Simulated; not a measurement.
Method: DFT PBE, scalar-relativistic, plane waves, PAW. All cells share a 420 eV cutoff and Γ-centred k meshes spaced about 0.3 Å⁻¹ or finer (0.25 for metals, 2π included). No spin polarisation in the final relaxations.

These are static total energies at zero pressure. All come from trial cells, and lower structures may exist.

Task: Which of these relaxed structures of ScTl₂PtN₃ is the lowest in energy?
A.

```
CELL_PARAMETERS angstrom
3.45623 0.00000 0.00000
0.00000 3.45623 0.00000
0.00000 0.00000 8.61716
ATOMIC_POSITIONS crystal
Sc 0.00000 0.00000 0.00000
Tl 0.50000 0.50000 0.27642
Tl 0.50000 0.50000 0.72358
Pt 0.00000 0.00000 0.50000
N 0.50000 0.50000 0.00000
N 0.00000 0.00000 0.25908
N 0.00000 0.00000 0.74092
```

B.

```
CELL_PARAMETERS angstrom
3.30032 0.00000 0.00000
-1.65016 2.85816 0.00000
0.00000 0.00000 11.82041
ATOMIC_POSITIONS crystal
Sc 0.00000 0.00000 0.39242
Tl 0.33333 0.66667 0.85388
Tl 0.66667 0.33333 0.15609
Pt 0.33333 0.66667 0.59925
N 0.33333 0.66667 0.30579
N 0.66667 0.33333 0.51216
N 0.00000 0.00000 0.68041
```

C.

```
CELL_PARAMETERS angstrom
4.04635 -5.02330 0.00000
4.04635 5.02330 0.00000
0.00000 0.00000 5.39559
ATOMIC_POSITIONS crystal
Sc 0.59934 0.40066 0.25000
Sc 0.40066 0.59934 0.75000
Tl 0.69886 0.91644 0.25000
Tl 0.08356 0.30114 0.25000
Tl 0.91644 0.69886 0.75000
Tl 0.30114 0.08356 0.75000
Pt 0.18453 0.81547 0.25000
Pt 0.81547 0.18453 0.75000
N 0.39041 0.60959 0.25000
N 0.39937 0.09057 0.25000
N 0.90943 0.60063 0.25000
N 0.60959 0.39041 0.75000
N 0.60063 0.90943 0.75000
N 0.09057 0.39937 0.75000
```

Result: B. It has space group P3m1 (No. 156); the next, A, with space group P4/mmm (No. 123), lies 0.32 eV/atom higher. Counting N atoms around Pt, Sc and Tl (those within 1.25 times the shortest such distance or 1.15 times the sum of covalent radii, 1.27 where that leaves under three; a plus sign parts nearer from farther groups; the shortest distance is added where it exceeds 1.18 times the sum of covalent radii; a slash parts the counts of unlike sites), the lowest has Sc 3+3, Tl 3 from 2.6 Å/3 from 2.8 Å, Pt 6 and the next has Sc 2+4, Tl 5, Pt 2.

The k mesh leaves some 4 meV/atom of noise in the energy of each metallic cell. No dispersion correction is applied, so the spacing and binding between layers, chains or molecules are poorly described (P3m1), and this can change margins and order among such cells. Spin–orbit coupling, which can matter for Pt and Tl, is left out. With atoms moved at random, P3m1 (by 8 meV/atom) fell into a lower structure. Without a clear test, and held by symmetry: P4/mmm and Cmcm. Some candidate types were left out of the draw beforehand, so a known form may be missing.

Cost: 6 of the runs behind this (PBE cell relaxation; inputs of 7 to 14 atoms) took 17 s to 12 min of wall time each (median 62 s), on one thread of Intel Xeon 6975P-C (Granite Rapids). Launch command: `dft run input.yaml --threads 1 --pin off --max-ram 2560MiB --backend cpu --events-out ev --progress --plain --runs-dir out`. The hosts were shared, so the times are rough. The program was a development build.
